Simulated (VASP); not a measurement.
# GaSb (an interface model) in VASP: further runs

One crystal, GaSb (an interface model), is run at these levels: PBE; tasks: single point.

All numbers are computed with VASP 6.6.1; they aren't measurements. Logs are shortened: lines on timing, memory, paths and dates and some standing lists are left out, and cuts for length are marked.

## 1. Starting point

The cell holds a interface, 16 atoms: a = 4.394 Å, b = 4.394 Å, c = 28.740 Å, α = 90.00°, β = 90.00°, γ = 120.00°.

The cell was built by a generator and needn't be a form met in nature.

## 2. Single point, PBE

INCAR

```
SYSTEM = GaSb
PREC = Accurate ; ENCUT = 520
EDIFF = 1E-7 ; ISMEAR = 0
SIGMA = 0.03 ; LREAL = Auto
LASPH = .True. ; NELM = 100
ALGO = Fast ; ISIF = 2
LWAVE = .False. ; LCHARG = .False.
GGA = PE ; NBANDS = 86
```

KPOINTS

```
regular mesh
0
Gamma
  9 9 1
  0 0 0
```

POSCAR

```
GaSb
1.0
    4.3941958007      0.0000000293      0.0000000000
   -2.1970979257      3.8054851779      0.0000000000
    0.0000000000      0.0000000000     28.7395395935
Ga Sb
8 8
Direct
    0.0000000000      0.0000000000      0.0001975873
    0.3333333333      0.6666666667      0.1256130865
    0.6666666667      0.3333333333      0.2503179670
    0.0000000000      0.0000000000      0.3751216460
    0.3333333333      0.6666666667      0.4999635442
    0.6666666667      0.3333333333      0.6248112882
    0.0000000000      0.0000000000      0.7496385567
    0.3333333333      0.6666666667      0.8745638426
    0.0000000000      0.0000000000      0.0942396556
    0.3333333333      0.6666666667      0.2190874205
    0.6666666667      0.3333333333      0.3438875847
    0.0000000000      0.0000000000      0.4687315684
    0.3333333333      0.6666666667      0.5935780611
    0.6666666667      0.3333333333      0.7183982892
    0.0000000000      0.0000000000      0.8431717588
    0.3333333333      0.6666666667      0.9686771261
```

Potentials or basis: VASP PAW PBE potentials, release 64 (Ga_d, Sb).

On the command line:

```sh
cat potpaw_PBE.64/Ga_d/POTCAR potpaw_PBE.64/Sb/POTCAR > POTCAR
mpirun -np 1 vasp_std > vasp.out
```

OUTCAR:

```text
SYSTEM = GaSb
   PREC = Accurate
   ENCUT = 520
   EDIFF = 1E-7
   ISMEAR = 0
   LREAL = Auto
   LASPH = .True.
   NELM = 100
   ISIF = 2
   GGA = PE

 ion  position               nearest neighbor table
   1  0.000  0.000  0.000-  16 2.69  16 2.69  16 2.69   9 2.70
   2  0.333  0.667  0.126-  10 2.69   9 2.69   9 2.69   9 2.69
   3  0.667  0.333  0.250-  11 2.69  10 2.69  10 2.69  10 2.69
   4  0.000  0.000  0.375-  12 2.69  11 2.69  11 2.69  11 2.69
   5  0.333  0.667  0.500-  13 2.69  12 2.69  12 2.69  12 2.69
   6  0.667  0.333  0.625-  14 2.69  13 2.69  13 2.69  13 2.69
[... 8 lines left out ...]
  15  0.000  0.000  0.843-   7 2.69   8 2.69   8 2.69   8 2.69
  16  0.333  0.667  0.969-   1 2.69   1 2.69   1 2.69   8 2.70

  LATTYP: Found a hexagonal cell.
 ALAT       =     4.3941958007
 C/A-ratio  =     6.5403411448

  Lattice vectors:

 A1 = (   4.3941958007,   0.0000000293,   0.0000000000)
 A2 = (  -2.1970979257,   3.8054851779,   0.0000000000)
 A3 = (   0.0000000000,   0.0000000000,  28.7395395935)

Analysis of symmetry for initial positions (statically):
=====================================================================
 Subroutine PRICEL returns:
 Original cell was already a primitive cell.

 Routine SETGRP: Setting up the symmetry group for a
 hexagonal supercell.

 Subroutine GETGRP returns: Found  6 space group operations
 (whereof  6 operations were pure point group operations)
 out of a pool of 24 trial point group operations.

The static configuration has the point symmetry C_3v.

Analysis of symmetry for dynamics (positions and initial velocities):
=====================================================================
 Subroutine PRICEL returns:
 Original cell was already a primitive cell.

 Routine SETGRP: Setting up the symmetry group for a
 hexagonal supercell.

 Subroutine GETGRP returns: Found  6 space group operations
 (whereof  6 operations were pure point group operations)
 out of a pool of 24 trial point group operations.

The dynamic configuration has the point symmetry C_3v.

 Subroutine INISYM returns: Found  6 space group operations
 (whereof  6 operations are pure point group operations),
 and found     1 'primitive' translations

----------------------------------------------------------------------------------------

                                     Primitive cell

  volume of cell :     480.5839

  direct lattice vectors                    reciprocal lattice vectors
     4.394195801  0.000000029  0.000000000     0.227572926  0.131389292  0.000000000
    -2.197097926  3.805485178  0.000000000    -0.000000002  0.262778581  0.000000000
     0.000000000  0.000000000 28.739539594     0.000000000  0.000000000  0.034795269

  length of vectors
     4.394195801  4.394195801 28.739539594     0.262778581  0.262778581  0.034795269

  position of ions in fractional coordinates (direct lattice)
     0.000000000  0.000000000  0.000197587
     0.333333333  0.666666667  0.125613087
     0.666666667  0.333333333  0.250317967
     0.000000000  0.000000000  0.375121646
     0.333333333  0.666666667  0.499963544
     0.666666667  0.333333333  0.624811288
[... 8 lines left out ...]
     0.000000000  0.000000000  0.843171759
     0.333333333  0.666666667  0.968677126

  ion indices of the primitive-cell ions
   primitive index   ion index
                 1           1
                 2           2
                 3           3
                 4           4
                 5           5
                 6           6
[... 8 lines left out ...]
                15          15
                16          16

----------------------------------------------------------------------------------------

 KPOINTS: regular mesh

Automatic generation of k-mesh.
 Grid dimensions read from file:
 generate k-points for:    9    9    1

 Generating k-lattice:

  Cartesian coordinates                     Fractional coordinates (reciprocal lattice)
     0.025285881  0.014598810  0.000000000     0.111111111 -0.000000000  0.000000000
    -0.000000000  0.029197620  0.000000000    -0.000000000  0.111111111  0.000000000
     0.000000000  0.000000000  0.034795269     0.000000000  0.000000000  1.000000000

  Length of vectors
     0.029197620  0.029197620  0.034795269

  Shift w.r.t. Gamma in fractional coordinates (k-lattice)
     0.000000000  0.000000000  0.000000000

 Subroutine IBZKPT returns following result:
 ===========================================

 Found     12 irreducible k-points:

 Following reciprocal coordinates:
            Coordinates               Weight
  0.000000  0.000000  0.000000      1.000000
  0.111111  0.000000  0.000000      6.000000
  0.222222  0.000000  0.000000      6.000000
  0.333333  0.000000  0.000000      6.000000
  0.444444  0.000000  0.000000      6.000000
  0.111111  0.111111  0.000000      6.000000
  0.222222  0.111111  0.000000     12.000000
  0.333333  0.111111  0.000000     12.000000
[... 28 lines left out ...]
   ISIF   =      2    stress and relaxation
   ISYM   =      2    0-nonsym 1-usesym 2-fastsym
   POTIM  = 0.5000    time-step for ionic-motion
   TEBEG  =    0.0;   TEEND  =   0.0 temperature during run
   PSTRESS=    0.0 pullay stress
   NELECT =     144.0000    total number of electrons
   NUPDOWN=      -1.0000    fix difference up-down
   EMIN   =  10.00;   EMAX   =-10.00  energy-range for DOS
   EFERMI =   0.00;   METHOD = LEGACY
   ISMEAR =     0;   SIGMA  =   0.03  broadening in eV -4-tet -1-fermi 0-gaus
   EFERMI_NEDOS =   21; number of points for ismear=-14 and -15
   IALGO  =     68    algorithm
   IMIX   =      4    mixing-type and parameters
     AMIX     =   0.40;   BMIX     =  1.00
     AMIX_MAG =   1.60;   BMIX_MAG =  1.00
  volume/ion in A,a.u.               =      30.04       202.70
  Fermi-wavevector in a.u.,A,eV,Ry     =   1.095484  2.070164 16.328141  1.200084
  Thomas-Fermi vector in A             =   2.231808
   LORBIT       =      0    0 simple, 1 ext, 2 COOP (PROOUT), +10 PAW based schemes
   GGA     = PE    functional components
   LHFCALC =     F    Hartree Fock is set to
   AEXX    =    0.0000 exact exchange contribution
   IVDW    =     0    specifies the selected vdW correction
   LEPSILON=     F    determine dielectric tensor
   LRPA    =     F    only Hartree local field effects (RPA)
 non-spin polarized calculation
 RMM-DIIS sequential band-by-band and
 Gauss-broadening in eV      SIGMA  =   0.03
  energy-cutoff  :      520.00
  volume of cell :      480.58
 maximum number of plane-waves:     12964
 NGX is ok and might be reduce to    36
   NGX = 17   NGY = 17   NGZ =107

 number of electron     143.9999983 magnetization

 Free energy of the ion-electron system (eV)
  ---------------------------------------------------
  ext. energy  EPLUGINS =         0.00000000
  ---------------------------------------------------
  free energy    TOTEN  =       -58.92916216 eV

  energy without entropy =      -58.92872083  energy(sigma->0) =      -58.92894150

 E-fermi :   4.4172     XC(G=0):  -8.8793

 val. band max:        4.4167074598   @ k =   0.0000   0.0000   0.0000
 cond. band min:       4.6146778245   @ k =   0.0000   0.0000   0.0000
 fundamental gap:      0.1979703648
 Fermi energy:         4.4171935814

 k-point     1 :       0.0000    0.0000    0.0000
  band No.  band energies     occupation
      1     -10.5809      2.00000
      2     -10.5772      2.00000
      3     -10.5755      2.00000
      4     -10.5690      2.00000
      5     -10.5677      2.00000
      6     -10.5617      2.00000
[... 76 lines left out ...]
     83       7.3330      0.00000
     84       7.4638      0.00000

 k-point     2 :       0.1111    0.0000    0.0000
  band No.  band energies     occupation
      1     -10.5824      2.00000
      2     -10.5788      2.00000
      3     -10.5774      2.00000
      4     -10.5716      2.00000
      5     -10.5704      2.00000
      6     -10.5642      2.00000
[... 859 lines left out ...]
     83       7.8893      0.00000
     84       8.0934      0.00000

 k-point    12 :       0.3333    0.3333    0.0000
  band No.  band energies     occupation
      1     -10.5904      2.00000
      2     -10.5882      2.00000
      3     -10.5874      2.00000
      4     -10.5868      2.00000
      5     -10.5865      2.00000
      6     -10.5855      2.00000
[... 76 lines left out ...]
     83       8.3053      0.00000
     84       8.7642      0.00000
 [bands above 84 left out]

------------------------ aborting loop because EDIFF is reached ----------------------------------------

  FORCE on cell =-STRESS in cart. coord.  units (eV):
  Direction    XX          YY          ZZ          XY          YZ          ZX
  --------------------------------------------------------------------------------------
  -------------------------------------------------------------------------------------
  Total       -0.0969066     -0.0969066      0.1712053     -0.0000000      0.0000000      0.0000000
  in kB       -0.3230684     -0.3230684      0.5707667     -0.0000000      0.0000000      0.0000000
  external PRESSURE =      -0.0251234 kB  Pullay stress =       0.0000000 kB

 VOLUME and BASIS-vectors are now :
 -----------------------------------------------------------------------------
  energy-cutoff  :      520.00
  volume of cell :      480.58
      direct lattice vectors                 reciprocal lattice vectors
     4.394195801  0.000000029  0.000000000     0.227572926  0.131389292  0.000000000
    -2.197097926  3.805485178  0.000000000    -0.000000002  0.262778581  0.000000000
     0.000000000  0.000000000 28.739539594     0.000000000  0.000000000  0.034795269

 POSITION                                       TOTAL-FORCE (eV/Angst)
 -----------------------------------------------------------------------------------
      0.00000      0.00000      0.00568        -0.000000      0.000000     -0.006490
     -0.00000      2.53699      3.61006        -0.000000     -0.000000     -0.006085
      2.19710      1.26850      7.19402        -0.000000     -0.000000     -0.004501
      0.00000      0.00000     10.78082        -0.000000      0.000000     -0.006043
     -0.00000      2.53699     14.36872         0.000000     -0.000000     -0.005379
      2.19710      1.26850     17.95679         0.000000     -0.000000     -0.005671
[... 8 lines left out ...]
      0.00000      0.00000     24.23237         0.000000      0.000000      0.007362
     -0.00000      2.53699     27.83933         0.000000     -0.000000      0.008471
 -----------------------------------------------------------------------------------
    total drift:                               -0.000004      0.000001      0.073351

  FREE ENERGIE OF THE ION-ELECTRON SYSTEM (eV)
  ---------------------------------------------------
  free  energy   TOTEN  =       -58.9291621619 eV

  energy  without entropy=      -58.9287208348  energy(sigma->0) =      -58.92894150
```

Run time: 11 min. Hardware: 1 thread of Intel Xeon 6975P-C (Granite Rapids), shared host; peak memory 0.76 GiB.

Results:

```
Free energy            : -58.9292 eV
Pressure               : 0.0 GPa
Largest force          : 0.011 eV/Å
Band gap on the k mesh : none (metal or under the smearing width)
```

Forces on the atoms (eV/Å):
```
Ga   0.000  0.000 -0.006
Ga   0.000  0.000 -0.006
Ga   0.000  0.000 -0.005
Ga   0.000  0.000 -0.006
Ga   0.000  0.000 -0.005
Ga   0.000  0.000 -0.006
Ga   0.000  0.000 -0.007
Ga   0.000  0.000 -0.006
Sb   0.000  0.000  0.001
Sb   0.000  0.000  0.004
Sb   0.000  0.000  0.002
Sb   0.000  0.000  0.011
Sb   0.000  0.000  0.005
Sb   0.000  0.000  0.008
Sb   0.000  0.000  0.007
Sb   0.000  0.000  0.008
```

Stress tensor (GPa, compression positive):
```
-0.03  0.00  0.00
 0.00 -0.03  0.00
 0.00  0.00  0.06
```

## 3. Single point, PBE

INCAR

```
SYSTEM = GaSb
ALGO     = Fast           ! electronic algorithm
EDIFF    = 1E-6           ! SCF threshold, eV
ENCUT    = 520            ! plane-wave cutoff, eV
GGA      = PE             ! functional
ISIF     = 2              ! what is computed and relaxed
ISMEAR   = 0              ! smearing method
LASPH    = .TRUE.         ! aspherical terms in the spheres
LCHARG   = .FALSE.        ! write CHGCAR
LREAL    = Auto         
LWAVE    = .FALSE.        ! write WAVECAR
NBANDS   = 86             ! bands
NELM     = 100            ! most SCF steps
PREC     = Accurate       ! precision mode
SIGMA    = 0.03           ! smearing width, eV
```

KPOINTS

```
k-points
0
G
  9 9 1
  0 0 0
```

POSCAR

```
GaSb
1.0
    4.3941958007      0.0000000293      0.0000000000
   -2.1970979257      3.8054851779      0.0000000000
    0.0000000000      0.0000000000     28.7027706845
Ga Sb
8 8
Direct
    0.0000000000      0.0000000000      0.0000000000
    0.3333333333      0.6666666667      0.1249999956
    0.6666666667      0.3333333333      0.2499999558
    0.0000000000      0.0000000000      0.3749999514
    0.3333333333      0.6666666667      0.4999999469
    0.6666666667      0.3333333333      0.6249999071
    0.0000000000      0.0000000000      0.7499999027
    0.3333333333      0.6666666667      0.8749998983
    0.0000000000      0.0000000000      0.0937499967
    0.3333333333      0.6666666667      0.2187499569
    0.6666666667      0.3333333333      0.3437499525
    0.0000000000      0.0000000000      0.4687499480
    0.3333333333      0.6666666667      0.5937499082
    0.6666666667      0.3333333333      0.7187499038
    0.0000000000      0.0000000000      0.8437498994
    0.3333333333      0.6666666667      0.9687498596
```

Potentials or basis: VASP PAW PBE potentials, release 64 (Ga_d, Sb).

On the command line:

```sh
cat potpaw_PBE.64/Ga_d/POTCAR potpaw_PBE.64/Sb/POTCAR > POTCAR
mpirun -np 1 vasp_std > vasp.out
```

Run time: 9.6 min. Hardware: 1 thread of Intel Xeon 6975P-C (Granite Rapids), shared host; peak memory 0.76 GiB.

It converged, with:

```yaml
Free_energy: -58.9278 eV
Pressure: 0.1 GPa
Largest_force: 0.056 eV/Å
Band_gap_on_the_k_mesh: none (metal or under the smearing width)
```

Forces in eV/Å, atoms in the order of the input:
```
Ga   0.000  0.000 -0.026
Ga   0.000  0.000  0.035
Ga   0.000  0.000  0.000
Ga   0.000  0.000 -0.004
Ga   0.000  0.000 -0.004
Ga   0.000  0.000  0.000
Ga   0.000  0.000  0.006
Ga   0.000  0.000 -0.056
Sb   0.000  0.000  0.055
Sb   0.000  0.000 -0.012
Sb   0.000  0.000 -0.002
Sb   0.000  0.000  0.003
Sb   0.000  0.000  0.005
Sb   0.000  0.000  0.001
Sb   0.000  0.000 -0.036
Sb   0.000  0.000  0.034
```

Stress tensor (GPa, compression positive):
```
0.00 0.00 0.00
0.00 0.00 0.00
0.00 0.00 0.18
```

Levels at points of the mesh, in eV from the Fermi level:
```
           k point  band 69  band 70  band 71  band 72  band 73  band 74  band 75  band 76
(0.00, 0.00, 0.00)    -0.23    -0.23    -0.04     0.00     0.00     0.17     0.35     0.39
```

The run has no spin-orbit coupling, so splittings on Sb are missing.

## 4. Single point, PBE

INCAR

```
SYSTEM = GaSb
PREC = Accurate
ENCUT = 520
EDIFF = 1E-7
ISMEAR = 0
SIGMA = 0.03
LREAL = Auto
LASPH = .True.
NELM = 100
ALGO = Fast
ISIF = 2
LWAVE = .False.
LCHARG = .False.
GGA = PE
NBANDS = 86
```

KPOINTS

```
Automatic mesh
0
Gamma
  6 6 1
  0 0 0
```

POSCAR is that of step 3.

On the command line:

```sh
cat potpaw_PBE.64/Ga_d/POTCAR potpaw_PBE.64/Sb/POTCAR > POTCAR
mpirun -np 1 vasp_std > vasp.out
```

Run time: 5 min. Hardware: 1 thread of Intel Xeon 6975P-C (Granite Rapids), shared host; peak memory 0.69 GiB.

The run converged. Its results:

| Item | Value |
| --- | --- |
| Free energy | -58.8229 eV |
| Pressure | 0.1 GPa |
| Largest force | 0.052 eV/Å |
| Band gap on the k mesh | none (metal or under the smearing width) |

Forces in eV/Å, atoms in the order of the input:
```
Ga   0.000  0.000 -0.016
Ga   0.000  0.000  0.037
Ga   0.000  0.000  0.000
Ga   0.000  0.000 -0.006
Ga   0.000  0.000 -0.007
Ga   0.000  0.000 -0.002
Ga   0.000  0.000  0.002
Ga   0.000  0.000 -0.052
Sb   0.000  0.000  0.048
Sb   0.000  0.000 -0.009
Sb   0.000  0.000 -0.001
Sb   0.000  0.000  0.006
Sb   0.000  0.000  0.007
Sb   0.000  0.000  0.001
Sb   0.000  0.000 -0.034
Sb   0.000  0.000  0.026
```

Levels at points of the mesh, in eV from the Fermi level:
| k point | band 70 | band 71 | band 72 | band 73 | band 74 | band 75 |
| --- | --- | --- | --- | --- | --- | --- |
| (0.00, 0.00, 0.00) | -0.23 | -0.04 | 0.00 | 0.00 | 0.16 | 0.35 |
| (0.50, 0.00, 0.00) | -1.37 | -1.36 | -1.10 | 0.55 | 0.81 | 0.83 |

The run has no spin-orbit coupling, so splittings on Sb are missing.

## 5. Single point, PBE

INCAR

```
PREC = Accurate
ENCUT = 520
EDIFF = 1E-6
ISMEAR = 0
SIGMA = 0.03
LREAL = Auto
LASPH = T
NELM = 100
ALGO = Fast
ISIF = 2
LWAVE = F
LCHARG = T
GGA = PE
LELF = T
LVHAR = T
NBANDS = 86
```

KPOINTS

```
Automatic mesh
0
Gamma
  6 6 1
```

POSCAR

```
GaSb
1.0
    4.3941958040      0.0000000000      0.0000000000
   -2.1970979528      3.8054851897      0.0000000000
    0.0000000000      0.0000000000     28.7027706845
Ga Sb
8 8
Direct
    0.0000000000      0.0000000000      0.0000000000
    0.3333330000      0.6666670000      0.1249999956
    0.6666670000      0.3333330000      0.2499999558
    0.0000000000      0.0000000000      0.3749999514
    0.3333330000      0.6666670000      0.4999999469
    0.6666670000      0.3333330000      0.6249999071
    0.0000000000      0.0000000000      0.7499999027
    0.3333330000      0.6666670000      0.8749998983
    0.0000000000      0.0000000000      0.0937499967
    0.3333330000      0.6666670000      0.2187499569
    0.6666670000      0.3333330000      0.3437499525
    0.0000000000      0.0000000000      0.4687499480
    0.3333330000      0.6666670000      0.5937499082
    0.6666670000      0.3333330000      0.7187499038
    0.0000000000      0.0000000000      0.8437498994
    0.3333330000      0.6666670000      0.9687498596
```

On the command line:

```sh
cat potpaw_PBE.64/Ga_d/POTCAR potpaw_PBE.64/Sb/POTCAR > POTCAR
mpirun -np 1 vasp_std > vasp.out
```

Wall time 4.6 min (1 thread of Intel Xeon 6975P-C (Granite Rapids), shared host); peak memory 0.69 GiB.

It converged, with:

| Item | Value |
| --- | --- |
| Free energy | -58.8229 eV |
| Pressure | 0.1 GPa |
| Largest force | 0.052 eV/Å |
| Band gap on the k mesh | none (metal or under the smearing width) |

Forces in eV/Å, atoms in the order of the input:
```
Ga   0.000  0.000 -0.016
Ga   0.000  0.000  0.037
Ga   0.000  0.000  0.000
Ga   0.000  0.000 -0.006
Ga   0.000  0.000 -0.007
Ga   0.000  0.000 -0.002
Ga   0.000  0.000  0.002
Ga   0.000  0.000 -0.052
Sb   0.000  0.000  0.048
Sb   0.000  0.000 -0.009
Sb   0.000  0.000 -0.001
Sb   0.000  0.000  0.006
Sb   0.000  0.000  0.007
Sb   0.000  0.000  0.001
Sb   0.000  0.000 -0.034
Sb   0.000  0.000  0.026
```

Levels at points of the mesh, in eV from the Fermi level:
```tsv
k point	band 69	band 70	band 71	band 72	band 73	band 74	band 75	band 76
(0.00, 0.00, 0.00)	-0.23	-0.23	-0.04	0.00	0.00	0.16	0.35	0.39
(0.50, 0.00, 0.00)	-1.37	-1.37	-1.36	-1.10	0.55	0.81	0.83	1.09
```

The run has no spin-orbit coupling, so splittings on Sb are missing.

## 6. Summary

| cell | k mesh | gap on the mesh (eV) | pressure (GPa) | largest force (eV/Å) |
| --- | --- | --- | --- | --- |
| P3m1, 30.04 Å³/atom | 9 × 9 × 1 | none | 0.0 | 0.01 |
| P3m1, 30.0 Å³/atom | 9 × 9 × 1 | none | 0.1 | 0.06 |
| P3m1, 30.0 Å³/atom | 6 × 6 × 1 | none | 0.1 | 0.05 |

Alike in all rows: task single point; level PBE; potentials or basis VASP PAW PBE potentials, release 64 (Ga_d, Sb); no spin polarisation; cutoff (eV) 520; smearing gaussian 0.03 eV.

Every run on the cell as given and a fine mesh finds a metal.

Total energies depend on the potentials used, so only differences within one code and one set of settings carry meaning.
